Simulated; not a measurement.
## Ti3C2: balancing the decomposition

Computed with DFT PBE, scalar-relativistic, plane waves, PAW. All cells share a 420 eV cutoff and Γ-centred k meshes spaced at most about 0.3 Å⁻¹ (about 0.25 or finer for metals, 2π included). No spin polarisation.

Energies over the elements count from the elements' standard structures at the same level, with no fitted energy shifts.

These are static total energies at zero pressure. The k mesh leaves some 4 meV/atom of noise in the energy of each metallic cell. The reference form of C is held partly by dispersion forces, which this level lacks.

A trial structure of Ti3C2 (reached from: Y2O3 type (P-3m1); relaxed: space group P-3m1 (No. 164), a = 3.096 Å, c = 7.308 Å) has a formation energy of -0.740 eV/atom. At its composition the lowest mixture among the elements and 4 reference phases computed alike (others may be missing) consists of these:

| phase | source | ΔE_f (eV/atom) |
| --- | --- | --- |
| TiC (Fm-3m) | textbook type | -0.831 |
| Ti8C5 (R-3m) | Materials Project | -0.744 |

Q: Write the balanced decomposition and find its energy per atom, per formula unit and per mole of formula units.

A: Balancing Ti and C gives 3 Ti3C2 → TiC + Ti8C5. The left side holds 15 atoms, and the products take 2/15 (TiC) and 13/15 (Ti8C5) of them. The mixture therefore lies at 2/15 × (-0.831) + 13/15 × (-0.744) = -0.756 eV/atom. The reaction energy is -0.756 − (-0.740) = -0.016 eV/atom. Times 5 atoms that is -0.080 eV per Ti3C2, and times 96.485 it is -8 kJ per mole of Ti3C2. Decomposition is downhill, so the trial structure is unstable against this mixture. A margin this small is within the errors of the functional.
